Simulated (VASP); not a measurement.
CrTe2:

```xyz
6
Lattice="7.6200 0.0000 0.0000 -1.9050 3.2996 0.0000 0.0000 0.0000 6.1300" Properties=species:S:1:pos:R:3 pbc="T T T"
Cr    0.0000    0.0000    0.0000
Cr    3.8100    0.0000    0.0000
Te    0.0000    2.1997    1.5509
Te    3.8100    2.1997    1.5509
Te    1.9050    1.0999    4.5791
Te    5.7150    1.0999    4.5791
```

The cell was built by a generator and isn't the measured one.

Base run:

| Quantity | Value |
| --- | --- |
| Program | VASP 6.6.1 |
| Functional | LDA |
| Potentials or basis | VASP PAW LDA potentials, release 64 (Cr_pv, Te) |
| Cutoff | 520 eV |
| k mesh | 6 × 12 × 8 |
| Occupations | fermi-dirac, width 0.05 eV |
| Spin | collinear spin, ferromagnetic start |
| Starting moments | [3.0, 3.0, 0.0, 0.0, 0.0, 0.0] μB |

Its results: band gap on the k mesh none (metal or under the smearing width); pressure -5.2 GPa; net moment 4.74 μB per cell; site moments Cr +2.58; Te -0.14 μB; largest force 0.399 eV/Å.

Problem. The run is repeated on the same cell with these changes: spin from collinear spin, ferromagnetic start to collinear spin, antiferromagnetic start; moments at the start from [3.0, 3.0, 0.0, 0.0, 0.0, 0.0] to [3.0, -3.0, 0.0, 0.0, 0.0, 0.0]. What comes out?

Solution. Band gap on the k mesh none (metal or under the smearing width); pressure -5.2 GPa; net moment 0.00 μB per cell; site moments Cr +2.50, -2.50; Te -0.02, +0.02 μB; largest force 0.284 eV/Å.

Not every run made on this cell is shown here.

Of two timed runs behind this (LDA single point; inputs of 6 atoms), the shorter took 24 min of wall time and the longer 25 min, on one MPI rank of Intel Xeon Platinum 8259CL (Skylake/Cascade Lake). Launch command: `mpirun -np 1 vasp_std > vasp.out`. The hosts were shared, so the times are rough.
